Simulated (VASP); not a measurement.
Crystal: GeSe.

```
CELL_PARAMETERS angstrom
1.93500 1.11717 3.33667
-1.93500 1.11717 3.33667
0.00000 -2.23435 3.33667
ATOMIC_POSITIONS crystal
Ge 0.00778 0.00778 0.00778
Se 0.47122 0.47122 0.47122
```

The cell was built by a generator and needn't be a form met in nature.

* Program: VASP 6.6.1
* Task: relaxation of cell and atoms
* Functional: rev-vdW-DF2
* Potentials or basis: VASP PAW PBE potentials, release 64 (Ge_d, Se)
* Cutoff: 600 eV
* k mesh: 9 × 9 × 8
* Occupations: gaussian, width 0.03 eV
* Spin: no spin polarisation

At the start: pressure 5.2 GPa; volume 21.64 Å³/atom.

Where does the relaxation end?

Over 18 steps the energy falls by 29.1 meV/atom and the volume is 23.17 Å³/atom (+7.1 %); space group R3m (No. 160, to 0.05 Å).

Step by step:
```csv
step,energy change (eV),largest force (eV/Å),pressure (GPa),volume (Å³)
1,0.0000,0.4689,5.16,43.28
2,-0.0510,0.0722,-1.59,47.79
3,-0.0576,0.0484,-0.21,46.57
4,-0.0575,0.0572,0.08,46.49
5,-0.0577,0.0438,0.03,46.44
6,-0.0579,0.0087,0.15,46.30
7,-0.0579,0.0183,0.11,46.34
8,-0.0580,0.0022,-0.10,46.48
9,-0.0580,0.0084,-0.02,46.43
10,-0.0580,0.0053,-0.10,46.45
11,-0.0580,0.0074,-0.04,46.44
12,-0.0580,0.0060,-0.04,46.44
13,-0.0580,0.0073,-0.07,46.42
14,-0.0581,0.0102,0.00,46.34
15,-0.0581,0.0031,0.16,46.32
16,-0.0581,0.0056,0.04,46.32
17,-0.0581,0.0080,-0.14,46.38
18,-0.0581,0.0021,-0.03,46.33
```

Final structure:
```
Ge Se
1.0
     1.98213    1.14438    3.40426
    -1.98213    1.14438    3.40426
     0.00000   -2.28877    3.40426
Ge Se
1 1
Direct
  0.00503 0.00503 0.00503
  0.47397 0.47397 0.47397
```

Caveat: the PAW data sets were made with another functional, which shifts forces and pressure a little.

Cost: the rev-vdW-DF2 cell relaxation behind this (2 atoms in its input) took 15 min of wall time on one MPI rank of Intel Xeon Platinum 8375C (Ice Lake). Launch command: `mpirun -np 1 vasp_std > vasp.out`. The host was shared with other jobs.
